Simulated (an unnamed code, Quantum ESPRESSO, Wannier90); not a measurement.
# Ballistic channels from Wannier functions: straight Nb chain, spacing 2.35 Å, part 3 of 6

How many channels does the wire offer, and does a small Wannier basis get them right? The wire: straight Nb chain, spacing 2.35 Å.

Quantum ESPRESSO 7.5 and Wannier90 3.1.0; plane-wave DFT, PBE, PseudoDojo norm-conserving pseudopotentials; cross-check by the unnamed code with PAW datasets.

So far. Step 2 (Self-consistent run): The run needed 12 iterations to bring the estimated error under 1e-07 Ry. Step 6 (Localisation, bands and conductance, with dis_win_max − …): The outer window must hold at least num_wann states at every k: widen it, with enough bands computed to fill it.

**7. Neighbour list from wannier90 -pp**

Level of this step: maximally localised Wannier functions and ballistic conductance; plane-wave DFT, PBE, PseudoDojo norm-conserving pseudopotentials (Wannier90).

The cure tried: a wider outer window, at both ends where needed.

The .win file sets projections and windows: states in the frozen window are kept exactly, the outer window gives room to disentangle.

Input file wan.win:

```
num_wann = 9
num_bands = 35
num_iter = 200
num_print_cycles = 20
conv_tol = 1e-8
conv_window = 5
guiding_centres = true
dis_num_iter = 1500
dis_conv_tol = 1e-8
dis_win_min = -12.3713
dis_win_max = 18.6287
dis_froz_max = 0.1287
search_shells = 120
fermi_energy = -1.3713

transport = true
transport_mode = bulk
one_dim_axis = z
dist_cutoff = 18.7
dist_cutoff_mode = one_dim
tran_win_min = -4.0
tran_win_max = 2.0
tran_energy_step = 0.02

bands_plot = true
bands_num_points = 96
begin kpoint_path
G 0.0 0.0 0.0 Z 0.0 0.0 0.5
end kpoint_path

begin projections
Nb:s;p;d
end projections

begin unit_cell_cart
ang
  8.0000000000 0.0000000000 0.0000000000
  0.0000000000 8.0000000000 0.0000000000
  0.0000000000 0.0000000000 2.3500000000
end unit_cell_cart

begin atoms_frac
  Nb 0.0000000000 0.0000000000 0.0000000000
end atoms_frac

mp_grid = 1 1 16
begin kpoints
  0.0 0.0 0.0000000000
  0.0 0.0 0.0625000000
  0.0 0.0 0.1250000000
  0.0 0.0 0.1875000000
  0.0 0.0 0.2500000000
  0.0 0.0 0.3125000000
  0.0 0.0 0.3750000000
  0.0 0.0 0.4375000000
  0.0 0.0 0.5000000000
  0.0 0.0 0.5625000000
  0.0 0.0 0.6250000000
  0.0 0.0 0.6875000000
  0.0 0.0 0.7500000000
  0.0 0.0 0.8125000000
  0.0 0.0 0.8750000000
  0.0 0.0 0.9375000000
end kpoints
```

The run is started by

```bash
$ OMP_NUM_THREADS=1 wannier90.x -pp wan > wan.pp.log
```

The log of the run:

```text
[banner, memory and clock lines left out]
+---------------------------------------------------+
             |                                                   |
             |                   WANNIER90                       |
             |                                                   |
             +---------------------------------------------------+
             |                                                   |
             |        Welcome to the Maximally-Localized         |
             |        Generalized Wannier Functions code         |
             |                             |
             |                                                   |
             |                                                   |
             |  Wannier90 Developer Group:                       |
             |    Giovanni Pizzi    (EPFL)                       |
             |    Valerio Vitale    (Cambridge)                  |
             |    David Vanderbilt  (Rutgers University)         |
             |    Nicola Marzari    (EPFL)                       |
             |    Ivo Souza         (Universidad del Pais Vasco) |
             |    Arash A. Mostofi  (Imperial College London)    |
             |    Jonathan R. Yates (University of Oxford)       |
             |                                                   |
             |  For the full list of Wannier90 3.x authors,      |
             |  please check the code documentation and the      |
             |  README on the GitHub page of the code            |
             |                                                   |
             |                                                   |
             |                                                   |
             |  [ref] "Wannier90 as a community code:            |
             |        new features and applications",            |
             |        165902 (2020).                             |
             |            |
             |                                                   |
             |  in any publications arising from the use of      |
             |                                                   |
             |  [ref] "Maximally Localized Generalised Wannier   |
             |         Functions for Composite Energy Bands"     |
             |         N. Marzari and D. Vanderbilt              |
             |         Phys. Rev. B 56 12847 (1997)              |
             |                                                   |
             |  [ref] "Maximally Localized Wannier Functions     |
             |         for Entangled Energy Bands"               |
             |         I. Souza, N. Marzari and D. Vanderbilt    |
             |         Phys. Rev. B 65 035109 (2001)             |
             |                                                   |
             |                                                   |
             | Copyright (c) 1996-2020                           |
             |        The Wannier90 Developer Group and          |
             |        individual contributors                    |
             |                                                   |
             |      Release: 3.1.0        5th March    2020      |
             |                                                   |
             | This program is free software; you can            |
             | redistribute it and/or modify it under the terms  |
             | of the GNU General Public License as published by |
             | the Free Software Foundation; either version 2 of |
             | the License, or (at your option) any later version|
             |                                                   |
             | This program is distributed in the hope that it   |
             | will be useful, but WITHOUT ANY WARRANTY; without |
             | even the implied warranty of MERCHANTABILITY or   |
             | FITNESS FOR A PARTICULAR PURPOSE. See the GNU     |
             | General Public License for more details.          |
             |                                                   |
             | You should have received a copy of the GNU General|
             | Public License along with this program; if not,   |
             | write to the Free Software Foundation, Inc.,      |
             | 675 Mass Ave, Cambridge, MA 02139, USA.           |
             |                                                   |
             +---------------------------------------------------+
             +---------------------------------------------------+

 ******************************************************************************
 * -> Using CODATA 2006 constant values                                       *
 *    (                      *
 * -> Using Bohr value from CODATA                                            *
 ******************************************************************************

 Running in serial (with parallel executable)

                                    ------
                                    SYSTEM
                                    ------

                              Lattice Vectors (Ang)
                    a_1     8.000000   0.000000   0.000000
                    a_2     0.000000   8.000000   0.000000
                    a_3     0.000000   0.000000   2.350000

                   Unit Cell Volume:     150.40000  (Ang^3)

                        Reciprocal-Space Vectors (Ang^-1)
                    b_1     0.785398   0.000000   0.000000
                    b_2     0.000000   0.785398   0.000000
                    b_3     0.000000   0.000000   2.673696

 *----------------------------------------------------------------------------*
 |   Site       Fractional Coordinate          Cartesian Coordinate (Ang)     |
 +----------------------------------------------------------------------------+
 | Nb   1   0.00000   0.00000   0.00000   |    0.00000   0.00000   0.00000    |
 *----------------------------------------------------------------------------*
                                ------------
                                K-POINT GRID
                                ------------

             Grid size =  1 x  1 x 16      Total points =   16

 *---------------------------------- MAIN ------------------------------------*
 |  Number of Wannier Functions               :                 9             |
 |  Number of Objective Wannier Functions     :                 9             |
 |  Number of input Bloch states              :                35             |
 |  Output verbosity (1=low, 5=high)          :                 1             |
[...]
|  Write on-site energies <0n|H|0n> to file  :                 F             |
 |  Use guiding centre to control phases      :                 T             |
 |  Use phases for initial projections        :                 F             |
 |  Iterations before starting guiding centres:                 0             |
 |  Iterations between using guiding centres  :                 1             |
 *----------------------------------------------------------------------------*
 *------------------------------- DISENTANGLE --------------------------------*
 |  Using band disentanglement                :                 T             |
 |  Total number of iterations                :              1500             |
 |  Mixing ratio                              :             0.500             |
 |  Convergence tolerence                     :         1.000E-08             |
 |  Convergence window                        :                 3             |
 *----------------------------------------------------------------------------*
 *-------------------------------- PLOTTING ----------------------------------*
 |  Plotting interpolated bandstructure       :                 T             |
 |   Number of K-path sections                :                 1             |
 |   Divisions along first K-path section     :                96             |
 |   Output format                            :           gnuplot             |
 |   Output mode                              :               s-k             |
 *----------------------------------------------------------------------------*
 |   K-space path sections:                                                   |
 |    From: G       0.000  0.000  0.000     To: Z       0.000  0.000  0.500   |
 *----------------------------------------------------------------------------*
 *------------------------------- TRANSPORT ----------------------------------*
 |  Transport mode                            :              bulk             |
 |   Hamiltonian from external files          :                 F             |
 |   System extended in                       :                 z             |
 |   Centre of the unit cell to which WF are translated (fract. coords):      |
 |                                       0.000000,    0.000000,    0.000000   |
 |  Fermi energy (eV)                         :            -1.371             |
 *----------------------------------------------------------------------------*

 *---------------------------------- K-MESH ----------------------------------*
 +----------------------------------------------------------------------------+
 |                    Distance to Nearest-Neighbour Shells                    |
 |                    ------------------------------------                    |
 |          Shell             Distance (Ang^-1)          Multiplicity         |
 |          -----             -----------------          ------------         |
 |             1                   0.167106                      2            |
 |             2                   0.334212                      2            |
 |             3                   0.501318                      2            |
 |             4                   0.668424                      2            |
 |             5                   0.785398                      4            |
 |             6                   0.802979                      8            |
 |             7                   0.835530                      2            |
 |             8                   0.853550                      8            |
 |             9                   0.931756                      8            |
 |            10                   1.002636                      2            |
 |            11                   1.031330                      8            |
 |            12                   1.110721                      4            |
 |            13                   1.123221                      8            |
 |            14                   1.146717                      8            |
 |            15                   1.159913                      8            |
 |            16                   1.169742                      2            |
[...]
|           113                   2.875826                     16            |
 |           114                   2.883341                      8            |
 |           115                   2.888615                      8            |
 |           116                   2.895229                      8            |
 |           117                   2.903512                     16            |
 |           118                   2.909612                     16            |
 |           119                   2.925310                     16            |
 |           120                   2.947373                      8            |
 +----------------------------------------------------------------------------+
 | The b-vectors are chosen automatically                                     |
 | The following shells are used:   1,  5                                     |
 +----------------------------------------------------------------------------+
 |                        Shell   # Nearest-Neighbours                        |
 |                        -----   --------------------                        |
 |                          1               2                                 |
 |                          5               4                                 |
 +----------------------------------------------------------------------------+
 | Completeness relation is fully satisfied [Eq. (B1), PRB 56, 12847 (1997)]  |
 +----------------------------------------------------------------------------+
 |                  b_k Vectors (Ang^-1) and Weights (Ang^2)                  |
 |                  ----------------------------------------                  |
 |            No.         b_k(x)      b_k(y)      b_k(z)        w_b           |
 |            ---        --------------------------------     --------        |
 |             1         0.000000    0.000000    0.167106    17.905480        |
 |             2         0.000000    0.000000   -0.167106    17.905480        |
 |             3         0.785398    0.000000    0.000000     0.810569        |
 |             4         0.000000    0.785398    0.000000     0.810569        |
 |             5         0.000000   -0.785398    0.000000     0.810569        |
 |             6        -0.785398    0.000000    0.000000     0.810569        |
 +----------------------------------------------------------------------------+
 |                           b_k Directions (Ang^-1)                          |
 |                           -----------------------                          |
 |            No.           x           y           z                         |
 |            ---        --------------------------------                     |
 |             1         0.000000    0.000000    0.167106                     |
 |             2         0.785398    0.000000    0.000000                     |
 |             3         0.000000    0.785398    0.000000                     |
 +----------------------------------------------------------------------------+

 *============================================================================*

 Starting a new Wannier90 calculation ...

 Exiting... wan.nnkp written.
```

Hardware: 1 MPI rank of Intel Xeon 6975P-C (Granite Rapids), shared host.

**8. Overlaps and projections**

pw2wannier90.x computes the overlaps between neighbouring k-points and the projections.

Input file wan.p2w.in:

```
&inputpp
  prefix = 'nscf'
  outdir = './out'
  seedname = 'wan'
  write_mmn = .true.
  write_amn = .true.
  write_unk = .false.
/
```

The run is started by

```bash
$ OMP_NUM_THREADS=1 mpirun -n 4 pw2wannier90.x -in wan.p2w.in > wan.p2w.out
```

The log of the run:

```text
[banner, memory and clock lines left out]
Program PW2WANNIER v.7.5 starts
[citation notice left out]

[...]
Reading nscf_save data

     ./out/nscf.save/

     IMPORTANT: XC functional enforced from input :
     Exchange-correlation= PBE
                           (   1   4   3   4   0   0   0)
     Any further DFT definition will be discarded
     Please, verify this is what you really want

     Reading collected, re-writing distributed wavefunctions

      Spin CASE ( default = unpolarized )

  Wannier mode is: standalone

  -----------------
  *** Reading nnkp
  -----------------

  Checking info from wannier.nnkp file

  - Real lattice is ok
  - Reciprocal lattice is ok
  - K-points are ok
  - Number of wannier functions is ok (  9)
  - All guiding functions are given

  Projections:
    0.000000    0.000000    0.000000  0  1  1    1.000000
    0.000000    0.000000    0.000000  1  1  1    1.000000
    0.000000    0.000000    0.000000  1  2  1    1.000000
    0.000000    0.000000    0.000000  1  3  1    1.000000
    0.000000    0.000000    0.000000  2  1  1    1.000000
    0.000000    0.000000    0.000000  2  2  1    1.000000
    0.000000    0.000000    0.000000  2  3  1    1.000000
    0.000000    0.000000    0.000000  2  4  1    1.000000
    0.000000    0.000000    0.000000  2  5  1    1.000000

  Reading data about k-point neighbours

  All neighbours are found

  Opening pp-files

  *** Compute  A projections

  Number of local k points =       16
       1       2       3       4       5       6       7       8       9      10
      11      12      13      14      15      16
  AMN calculated

  ---------------
  *** Compute  M
  ---------------

  Number of local k points =       16
       1       2       3       4       5       6       7       8       9      10
      11      12      13      14      15      16
  MMN calculated

  *** Orbital terms are not computed

  *** SHC terms are not computed

  ----------------
  *** Write bands
  ----------------

  *** Plot info is not printed

  *** Parity info is not printed

  ------------
  *** Stop pp
  ------------

     Internal routines:
```

The job ended (4 MPI ranks).

[end of part 3 of 6]

[Logs are printed without paths, hosts, clocks, repeated set-up lines and the standing remarks that a program may print on its own settings, such as how far it seeks lower states.]

[Hosts, paths, dates, database ids (printed as entryN), source tags and the programs' standing remarks are cut or masked in the printed files.]

[Maps of the electrostatic potential energy from the unnamed code leave out the sawtooth potential of an applied field or a dipole correction, so their vacuum need not be flat; planar profiles and work functions include it.]
